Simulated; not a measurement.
LaSiIr, a cell with a point defect

```xyz
12
Lattice="6.2339 0.0361 0.0396 0.0361 6.1462 -0.0294 0.0396 -0.0294 6.1856" Properties=species:S:1:pos:R:3 pbc="T T T"
La    0.7601    0.7025    0.8565
La    2.3831    5.3748    3.8779
La    3.8801    2.1472    5.4926
La    5.4030    3.8166    2.2656
Ir    2.6418    2.5984    2.5984
Ir    0.4773    3.5434    5.7372
Si    5.7616    0.6818    3.6478
Ir    3.4963    5.5320    0.4908
Si    5.4838    5.1598    5.1330
Si    4.1468    0.9548    2.1137
Si    2.2849    4.0139    1.0286
Ir    1.0812    2.0684    4.0751
```

The numbers come from plane-wave PAW DFT: PBE, no spin polarisation, 420 eV, 3×3×3 (shifted by 0, 0.5, 0 steps) k points, fermi-dirac occupations (width 0.1 eV). Nothing was relaxed.

(1) What is the formation energy?

(2) Which atom feels the largest force, and which way?

(3) What happens at the Fermi level?

(4) What does the stress say?

Origin: a cell with a point defect, so it need not be a known compound. Caveats: the k mesh is coarse if the cell is a metal; atoms or cell far from equilibrium; f levels without a U or exact exchange are poorly placed.

Answers

(1) -0.43 eV an atom against the elements' usual phases (free molecules for gases, crystals otherwise, with no correction for O₂ or N₂), so it is bound against them; other compounds may still compete. Relaxing would lower it.

(2) The largest is on Ir8: 7.14 eV/Å, components (5.10, 4.57, -2.05). It makes 171° with the line to a nearest neighbour, Si11 at 2.02 Å, pointing away from it.

(3) It is a metal on this mesh, though the bands barely overlap, with about 7.6 states/eV a cell as the mean within 0.25 eV of the Fermi level, mostly La d (38 %), Ir d (28 %) and Si p (14 %).

(4) The pressure is 23.9 GPa (compression positive), so with the atoms held at these fractions the cell would first expand; the forces are large, so a full relaxation may end otherwise. The principal stresses 17.2, 23.3, 31.2 GPa differ, so its shape would change too.

Timing: the run behind this (12 atoms in its input) took 57 s of wall time on one thread (processor not recorded). The program was a development build.
